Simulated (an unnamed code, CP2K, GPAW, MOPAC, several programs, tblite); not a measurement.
# MgBr2 (anatase) from semi-empirical methods to plane-wave DFT

Anatase MgBr2, relaxed with r2SCAN in the unnamed code, was computed with several methods. The symmetry is I4_1/amd (No. 141, tetragonal); conventional cell a = 5.422 Å, c = 11.332 Å, 27.76 Å³ an atom. Around Mg lie 6 Br at 2.60–2.72 Å; around Br lie 3 Mg at 2.60–2.72 Å. Simulation only: spin-unpolarised, and no claim that this is the phase found in nature.

```
Mg Br
1.0
    -2.71090    2.71090    5.66611
     2.71090   -2.71090    5.66611
     2.71090    2.71090   -5.66611
Mg Br
2 4
Direct
  0.75000 0.25000 0.50000
  0.00000 0.00000 0.00000
  0.52019 0.02019 0.50000
  0.77019 0.77019 0.00000
  0.22981 0.22981 0.00000
  0.97981 0.47981 0.50000
```

Gaps and times are for a single point on this cell; volume and bulk modulus come from each method's own relaxation or energy curve at fixed shape, which is too stiff where a cell has free coordinates or axes. Times are rough, from shared hosts (Arm Neoverse V2), and each method has its own mesh and cell size. A double dagger marks a value from a curve with shape and coordinates held. PM6 (MOPAC), PM7 (MOPAC), GFN1-xTB (tblite), GFN2-xTB (tblite) treat a cluster of cells at its zone centre, which samples few k points: where these miss a band edge, the gap comes out too large for that reason alone. Gaps from k meshes are read at a limited set of points (mesh, symmetry points, PBE's band edges), so each method's own least gap may be somewhat smaller. xTB and the PM methods were fitted mostly to molecules, and can miss a solid's gap by electronvolts. Minimal bases can be far off for gaps. GLLB-SC's gap includes the derivative discontinuity. d marks a direct gap, i an indirect one (no mark: not told apart), a dash a value that wasn't computed or didn't pass its checks.

```
                          method              kind  gap (eV)  own volume (Å³/atom)  bulk modulus (GPa)  atoms computed  processor time
               GFN1-xTB (tblite)     tight binding      1.88                27.99‡                 36‡              48               –
light PBE (260 eV, its own mesh)  light plane-wave    3.67 i                     –                   –               6           2.6 s
               GFN2-xTB (tblite)     tight binding      3.88                29.30‡                 28‡              48               –
                     PM7 (MOPAC)    semi-empirical      6.66                     –                   –              48               –
                     PM6 (MOPAC)    semi-empirical      4.92                     –                   –              48               –
                             PBE         semilocal    3.62 i                 29.10                 33‡               6           8.4 s
                          r2SCAN         semilocal    4.46 i                 27.76                 38‡               6            21 s
                  PBE/SZV (CP2K)       small basis    2.40 i                     –                   –               6               –
                 PBE/DZVP (CP2K)       small basis    3.35 i                     –                   –               6               –
                  GLLB-SC (GPAW)   model potential      6.82                     –                   –               6               –
```

Against r2SCAN (4.46 eV) the nearest gap at the points sampled is that of PM6 (MOPAC) (+0.46 eV) and the farthest that of GFN1-xTB (tblite) (-2.59 eV). r2SCAN is only a yardstick of convenience: semilocal gaps usually lie below measured ones, which GLLB-SC and hybrids aim to mend.

Volumes against r2SCAN's: PBE +4.8 %.

Spin-orbit coupling is left out.
